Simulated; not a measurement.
# SbAs (puckered sheet): how the settings move a single-point run

Question: which choices in the input matter for SbAs (puckered sheet)?

Computed with an electronic-structure code (reference: DFT, PBEsol, PAW with the program's default frozen-core files, scalar-relativistic, unless a step's input says otherwise).

**1. Starting point**

Symmetry: Pmn2_1, No. 31, orthorhombic system. Conventional cell: a = 3.934 Å, b = 18.839 Å, c = 4.266 Å, α = 90.00°, β = 90.00°, γ = 90.00°. As (site symmetry m) is surrounded by 3 Sb at 2.64 Å. Sb (site symmetry m) has 3 As at 2.64 Å as nearest neighbours.

As a file:

```cif
data_structure
_symmetry_space_group_name_H-M 'P 1'
_symmetry_Int_Tables_number 1
_cell_length_a 3.9336
_cell_length_b 4.2661
_cell_length_c 18.8388
_cell_angle_alpha 90.000
_cell_angle_beta 90.000
_cell_angle_gamma 90.000
_cell_volume 316.14
loop_
_atom_site_label
_atom_site_type_symbol
_atom_site_fract_x
_atom_site_fract_y
_atom_site_fract_z
_atom_site_occupancy
As1 As 0.00000 0.04507 0.57534 1
Sb1 Sb 0.50000 0.45493 0.56314 1
Sb2 Sb 0.00000 0.95493 0.43686 1
As2 As 0.50000 0.54507 0.42466 1
```

**2. The reference run**

Contents of input.yaml:

```yaml
crystal:
  lattice:
    - [3.9336244696, 0.0, 0.0]
    - [0.0, 4.2660749969, 0.0]
    - [0.0, 0.0, 18.8388]
  atoms:
    - { symbol: As, position: [0.0, 0.0450685211, 0.5753439851] }
    - { symbol: Sb, position: [0.5, 0.4549314789, 0.5631371263] }
    - { symbol: Sb, position: [0.0, 0.9549314789, 0.4368628737] }
    - { symbol: As, position: [0.5, 0.5450685211, 0.4246560149] }
kpoints:
  mp_grid: { grid: [9, 8, 1] }
  band_path:
    path:
      - [0.0, 0.0, 0.0]
      - [0.5, 0.0, 0.0]
      - [0.5, 0.0, -0.5]
      - [0.0, 0.0, -0.5]
      - [0.0, 0.0, 0.0]
      - [0.0, 0.5, 0.0]
      - [0.5, 0.5, 0.0]
      - [0.5, 0.5, -0.5]
      - [0.0, 0.5, -0.5]
    npoints: 8
scf:
  occupations: { method: fermi_dirac, width: 0.05 }
hamiltonian:
  xc: pbesol
  pseudopotentials: { kind: paw }
output:
  forces: true
  stress: true
  eigenvalues: true
efield:
  axis: 3
  amplitude: 0
  dipole_correction: true
```

Command:

```bash
> dft run input.yaml --threads 2 --pin off --max-ram 5120MiB --backend cpu --events-out ev --progress --plain --runs-dir out
```

**3. Changed: xc_grid 3, ecutrho_ratio 9**

input.yaml, as its differences from that of step 2:

```diff
@@ -37 +37,4 @@
   dipole_correction: true
+basis:
+  xc_grid: 3
+  ecutrho_ratio: 9
```

**4. Variant: starting moments, spin_polarized true**

input.yaml, as its differences from that of step 2:

```diff
@@ -6,6 +6,6 @@
   atoms:
-    - { symbol: As, position: [0.0, 0.0450685211, 0.5753439851] }
-    - { symbol: Sb, position: [0.5, 0.4549314789, 0.5631371263] }
-    - { symbol: Sb, position: [0.0, 0.9549314789, 0.4368628737] }
-    - { symbol: As, position: [0.5, 0.5450685211, 0.4246560149] }
+    - { symbol: As, position: [0.0, 0.0450685211, 0.5753439851], spin: 0.2 }
+    - { symbol: Sb, position: [0.5, 0.4549314789, 0.5631371263], spin: 0.2 }
+    - { symbol: Sb, position: [0.0, 0.9549314789, 0.4368628737], spin: 0.2 }
+    - { symbol: As, position: [0.5, 0.5450685211, 0.4246560149], spin: 0.2 }
 kpoints:
@@ -37 +37,3 @@
   dipole_correction: true
+magnetization:
+  spin_polarized: true
```

Before running it: what results should come out? Wanted: for each run, ending; energy change; gap; force.

**Answer**, as computed:

```tsv
run	ending	energy change	gap (eV)	force (eV/Å)	cycles	time
reference	converged	0	0.21	0.48	7	25 s
1: xc_grid 3, ecutrho_ratio 9	converged	0.0 meV/atom	0.21	0.48	7	27 s
2: starting moments, spin_polarized true	converged	0.0 meV/atom	0.21	0.48	14	66 s
```

Residual by cycle in the longest SCF loop of each run; runs are numbered as in the table. The quantity is the density residual dr2, in eV.

```tsv
cycle	reference	run 1	run 2
1	0.031	0.031	0.961
2	0.0269	0.0268	0.334
3	0.00428	0.00427	0.0489
5	5.0e-6	4.9e-6	7.2e-4
6	3.5e-7	3.1e-7	1.7e-4
7	5.0e-8	2.2e-8	6.5e-5
8	-	-	1.9e-4
9	-	-	7.9e-6
10	-	-	8.0e-7
12	-	-	1.5e-8
13	-	-	9.3e-10
14	-	-	4.1e-11
```

What this shows: Of the converged runs whose energies compare with the reference's, none moves it noticeably. Of the variants the dearest is «starting moments, spin_polarized true» (66 s), the cheapest «xc_grid 3, ecutrho_ratio 9» (27 s), on a shared host.

Timing: 3 timed runs behind this (inputs of 4 atoms) took 25 to 66 s of wall time each, on 2 threads of Arm Neoverse V2. The machines were shared, so the times are rough. The program was a development build.
